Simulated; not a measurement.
The computed numbers are results of LDA, scalar-relativistic (no spin polarisation) in a plane-wave PAW code at 420 eV, Γ-centred 8×8×8 mesh, 0.05 eV Gaussian smearing. The datasets are the program's generated set soft_2.

The calculation on XGe2, where X is one element, gave:

```json
{
 "Space group": "P6/mmm (No. 191)",
 "Conventional cell": "a = 4.341 Å, b = 4.341 Å, c = 3.977 Å, α = 90.00°, β = 90.00°, γ = 120.00°",
 "Volume": "21.63 Å³/atom",
 "Band gap": "zero (metallic)",
 "Density of states at the Fermi level": "0.48 states/(eV·atom)",
 "f electrons (orthogonalised atomic orbitals)": "X 0.62",
 "Formation energy from the elements (0 K, uncorrected)": "-0.56 eV/atom",
 "Bulk modulus (Birch–Murnaghan)": "100 GPa",
 "Pressure derivative B0′": "4.1"
}
```

Sites: X on 1a, Ge on 2d.

Task: Which element is X?
A. Th
B. Ra
C. Ac
D. Pa

Result: A. X is Th, so the compound is ThGe2.

This is a trial structure made by placing the elements on a prototype's sites, so it needn't be the stable form.

For elements this heavy, spin–orbit coupling would shift levels and gaps; it isn't included here.

Wall times with 3 atoms in the input, where recorded: LDA fixed-volume relaxation (4 runs), 4.8 to 6.7 s each; LDA single point, 7.7 s. They ran on 4 threads (processor not recorded). This isn't a like-for-like benchmark. The program was a development build.
